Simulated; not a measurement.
# Thermal properties of AlGa3N4 from its phonons

Theory: DFT PBE, scalar-relativistic, plane waves, PAW. Plane waves to 420 eV; Γ-centred k mesh 8×8×4; fixed occupations. No spin polarisation. Phonons by linear response, acoustic sum rule imposed.

The cell, relaxed at this level:
Space group P-4m2 (No. 115). a = 3.193 Å, b = 3.193 Å, c = 9.008 Å, α = 90.00°, β = 90.00°, γ = 90.00°
| atom | site | symmetry | x | y | z |
| --- | --- | --- | --- | --- | --- |
| Al | 1c | -4m2 | 0.5000 | 0.5000 | 0.5000 |
| Ga | 2e | 2mm. | 0.0000 | 0.0000 | 0.7455 |
| Ga | 1b | -4m2 | 0.5000 | 0.5000 | 0.0000 |
| N | 2g | 2mm. | 0.5000 | 0.0000 | 0.6170 |
| N | 2g | 2mm. | 0.5000 | 0.0000 | 0.1271 |

The structure comes from a generated guess, relaxed at this level; another structure or a mixture of phases may lie lower. The q mesh is coarse, so values between its points are rough.

Force constants from linear response on a 2×2×1 q mesh, interpolated to a fine mesh.

Phonon density of states, in bins of 20 cm⁻¹:
(bin centre (cm⁻¹), share of modes (%)): (10, 0.0), (30, 0.1), (50, 0.3), (70, 0.5), (90, 1.0), (110, 1.6), (130, 3.1), (150, 5.0), (170, 5.5), (190, 5.3), (210, 3.4), (230, 3.3), (250, 3.3), (270, 2.6), (290, 3.7), (310, 1.8), (330, 0.8), (350, 1.4), (370, 1.2), (390, 2.6), (410, 0.9), (430, 1.1), (450, 1.5), (470, 0.0), (490, 0.0), (510, 0.0), (530, 1.6), (550, 7.1), (570, 8.7), (590, 6.7), (610, 5.4), (630, 3.6), (650, 5.8), (670, 5.2), (690, 2.3), (710, 1.7), (730, 1.4), (750, 0.4), (770, 0.1)

Question: What is the zero-point energy per atom?

Answer: 78.9 meV.

Question: How large are the vibrational entropy and heat capacity at 300 K?

Answer: S = 1.87 k_B and C_V = 2.10 k_B per atom, 70 % of the Dulong–Petit value.

Question: Tabulate them against temperature.

Answer:
```csv
T (K),F_vib (meV/atom),S (k_B/atom),C_V (k_B/atom)
100,77.9,0.37,0.71
200,71.5,1.13,1.54
300,58.5,1.87,2.10
400,39.5,2.52,2.42
500,15.3,3.08,2.60
600,-13.4,3.57,2.71
700,-46.0,3.99,2.78
800,-82.0,4.37,2.83
900,-121.1,4.70,2.86
1000,-162.9,5.00,2.89
```

A run of the PBE phonon calculation behind this took 40 min of wall time on one thread of Intel Xeon Platinum 8259CL (Skylake/Cascade Lake), with a peak memory of 2 GiB. Command: `dft run input.yaml --threads 1 --pin off --max-ram 2560MiB --backend cpu --events-out ev --progress --plain --runs-dir out`. The host was shared, and the program was a development build.
